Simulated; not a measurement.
All numbers below come from DFT PBE, scalar-relativistic, plane waves, PAW, and for the lanthanide a 4f-in-core norm-conserving potential. Settings: cutoff 690 eV, Γ-centred meshes spaced at most about 0.3 Å⁻¹, and about 0.25 Å⁻¹ or finer for metals (2π included), Gaussian smearing. No spin polarisation.

Each guess is relaxed in cell and atoms at zero pressure, on a coarse mesh first where it starts far from rest and then on a converged one. The steps can't lower the symmetry of the start, but it can rise. Energies are static (0 K, no zero-point motion).

Two unrelaxed guesses for SmS:

A.

```yaml
crystal:
  lattice:
    - [3.75299, 0.00000, 0.00000]
    - [0.00000, 3.75299, 0.00000]
    - [0.00000, 0.00000, 3.75299]
  atoms:
    - { symbol: Sm, position: [0.50000, 0.50000, 0.50000] }
    - { symbol: S, position: [0.00000, 0.00000, 0.00000] }
```

B.

```yaml
crystal:
  lattice:
    - [0.00000, 2.99604, 2.99604]
    - [2.99604, 0.00000, 2.99604]
    - [2.99604, 2.99604, 0.00000]
  atoms:
    - { symbol: Sm, position: [0.50000, 0.50000, 0.50000] }
    - { symbol: S, position: [0.00000, 0.00000, 0.00000] }
```

Question: Where do they end, and which end is lower?

Answer: B ends lower, by 0.32 eV/atom. A: Pm-3m at 26.4 Å³/atom → Pm-3m (caesium chloride type) at 20.9 Å³/atom; B: Fm-3m at 26.9 Å³/atom → Fm-3m (rock salt type) at 22.6 Å³/atom. Counting S atoms around Sm (those within 1.25 times the shortest such distance or 1.15 times the sum of covalent radii, 1.27 where that leaves under three), the end of A has Sm 8 and the end of B has Sm 6. End of A. Conventional cell: a = 3.470 Å. Sm is surrounded by 8 S at 3.00 Å and 6 Sm at 3.47 Å; around S lie 8 Sm at 3.00 Å and 6 S at 3.47 Å. End of B. Conventional cell: a = 5.657 Å. Around Sm lie 6 S at 2.83 Å; around S lie 6 Sm at 2.83 Å.

Cells without such a test can be saddle points. Shaken at random and relaxed again, the end of B came back. In Fm-3m, Pm-3m an odd number of valence electrons (the lanthanide is held trivalent, its 4f shell in the core) allows no gap without spin; another valence of the lanthanide, a larger cell or a magnetic state could open one.

The lanthanide is trivalent by construction, without f bands, f moments or other valences.
